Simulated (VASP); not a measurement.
BaOsO3:

```xyz
5
Lattice="2.6904 1.5533 3.3421 -2.6904 1.5533 3.3421 0.0000 -3.1066 3.3421" Properties=species:S:1:pos:R:3 pbc="T T T"
Ba    0.0000    0.0000    5.0132
Os    0.0000    0.0000    0.0000
O     0.6774   -1.9333    3.3421
O     1.3356    1.5533    3.3421
O    -2.0130    0.3800    3.3421
```

The cell was built by a generator and needn't be a form met in nature.

* Program: VASP 6.6.1
* Task: relaxation of the atoms
* Functional: LDA
* Potentials or basis: VASP PAW LDA potentials, release 64 (Ba_sv, Os, O)
* Cutoff: 520 eV
* k mesh: 6 × 6 × 6
* Occupations: gaussian, width 0.05 eV
* Spin: no spin polarisation

At the start: pressure 178.5 GPa; volume 16.76 Å³/atom.

**Question.** Where does the relaxation end?

**Answer.** Over 25 steps the energy falls by 5776.6 meV/atom; space group R32 (No. 155, to 0.05 Å).

The path:
```tsv
step	energy change (eV)	largest force (eV/Å)	pressure (GPa)
1	0.0000	67.2947	178.48
2	488.2398	737.7301	1107.18
3	-27.1348	9.9981	41.37
4	-28.1015	6.1774	32.17
5	-28.8181	1.5735	20.04
6	-21.2340	5.9731	-2.81
7	-19.9677	29.2167	90.40
8	-24.0106	6.8233	-3.38
9	-28.7805	1.7569	11.12
10	-28.6743	2.9437	23.65
11	-28.4061	3.4838	6.48
12	-28.8828	0.0140	15.79
13	-28.8827	0.0388	15.86
14	-28.8827	0.0366	15.92
15	-28.8827	0.0335	15.91
16	-28.8827	0.0336	15.91
17	-28.8827	0.0333	15.91
18	-28.8827	0.0331	15.91
19	-28.8827	0.0330	15.91
20	-28.8827	0.0324	15.91
21	-28.8827	0.0311	15.90
22	-28.8827	0.0287	15.90
23	-28.8828	0.0240	15.88
24	-28.8828	0.0136	15.86
25	-28.8828	0.0059	15.81
```

Final structure:
```
Ba Os O
1.0
     2.69040    1.55330    3.34212
    -2.69040    1.55330    3.34212
     0.00000   -3.10661    3.34212
Ba Os O
1 1 3
Direct
  0.50000 0.50000 0.50000
  0.00000 0.00000 0.00000
  0.67329 0.00000 0.32671
  0.32671 0.67329 0.00000
  0.00000 0.32671 0.67329
```

The LDA relaxation behind this (5 atoms in its input) needed 18 min (wall time) on one MPI rank of Intel Xeon Platinum 8488C (Sapphire Rapids). Command: `mpirun -np 1 vasp_std > vasp.out`. The host was shared with other jobs.
